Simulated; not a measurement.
Ti2Si3: from a guess to a relaxed structure

All numbers below come from DFT PBE, scalar-relativistic, plane waves, PAW. Cutoff 420 eV, Gaussian smearing, Γ-centred meshes. Cell and atoms relax first on a coarse mesh and then on a finer one. In between, the cell is made exact in the group found at 0.06 Å. In metals the finer mesh still leaves noise of several meV/atom or more. The steps can't lower the symmetry of their start. No spin polarisation in the relaxation; trial moments died out in a coarse test.

The cell of Ti2Si3 is invented: random cell by space group and Wyckoff sites (P4/mmm, No. 123). Its size is a rough estimate.

```yaml
crystal:
  lattice:
    - [3.49362, 0.00000, 0.00000]
    - [0.00000, 3.49362, 0.00000]
    - [0.00000, 0.00000, 7.18585]
  atoms:
    - { symbol: Ti, position: [0.00000, 0.00000, 0.29253] }
    - { symbol: Ti, position: [0.00000, 0.00000, 0.70747] }
    - { symbol: Si, position: [0.50000, 0.00000, 0.50000] }
    - { symbol: Si, position: [0.00000, 0.50000, 0.50000] }
    - { symbol: Si, position: [0.00000, 0.00000, 0.50000] }
```

Formation energies are uncorrected and refer to the elements' standard structures at the same level.

**Question.** What does it relax into?

**Answer.** The symmetry stays P4/mmm (No. 123). The volume per atom grows by 59.0 %, from 17.5 to 27.9 Å³. The shortest distance goes from 1.49 Å (Ti–Si) to 1.95 Å (Ti–Ti). The ratio c/a of the conventional cell changes by a factor of 0.72. The energy falls by about 6.6 eV/atom (the start's value is from the coarse mesh). The end is written in a standard setting, so origin, axes and order of atoms can differ from the start's. Conventional cell: a = 4.548 Å, c = 6.742 Å. Around Ti lie 1 Ti at 1.95 Å, 1 Si at 2.39 Å and 4 Si at 3.30 Å; around Si on a site of symmetry mmm lie 2 Si at 2.27 Å; Si on a site of symmetry 4/mmm is surrounded by 4 Si at 2.27 Å and 2 Ti at 2.39 Å.

```
CELL_PARAMETERS angstrom
4.54797 0.00000 0.00000
0.00000 4.54797 0.00000
0.00000 0.00000 6.74206
ATOMIC_POSITIONS crystal
Ti 0.00000 0.00000 0.14492
Ti 0.00000 0.00000 0.85508
Si 0.50000 0.00000 0.50000
Si 0.00000 0.50000 0.50000
Si 0.00000 0.00000 0.50000
```

**Question.** How does it come out in energy, and is it a metal?

**Answer.**

| Quantity | Value |
| --- | --- |
| Formation energy | +1.41 eV/atom |
| Gap on the 8×8×6 mesh of the 5-atom cell | 0 eV (a metal) |

A positive value: parting into the elements would lower its energy.

The last run used Gaussian smearing of 0.10 eV. Symmetry constrained the relaxation, so the result can be a saddle point. Another cell of Ti2Si3 relaxed alike, in P-3m1, lies 1.88 eV/atom lower, so this cell isn't the stable form at this level.

Wall-clock times with 5 atoms in the input, where recorded: PBE single point (2 runs), 9.3 to 29 s each; PBE cell relaxation (3 runs), 1.8 to 3.5 min each. They ran on one thread of Intel Xeon at 2.5 GHz (Skylake/Cascade Lake). Launch command: `dft run input.yaml --threads 1 --pin off --max-ram 2560MiB --backend cpu --events-out ev --progress --plain --runs-dir out`. Each time covers all that its run computed. The hosts were shared with other jobs. The program was a development build.
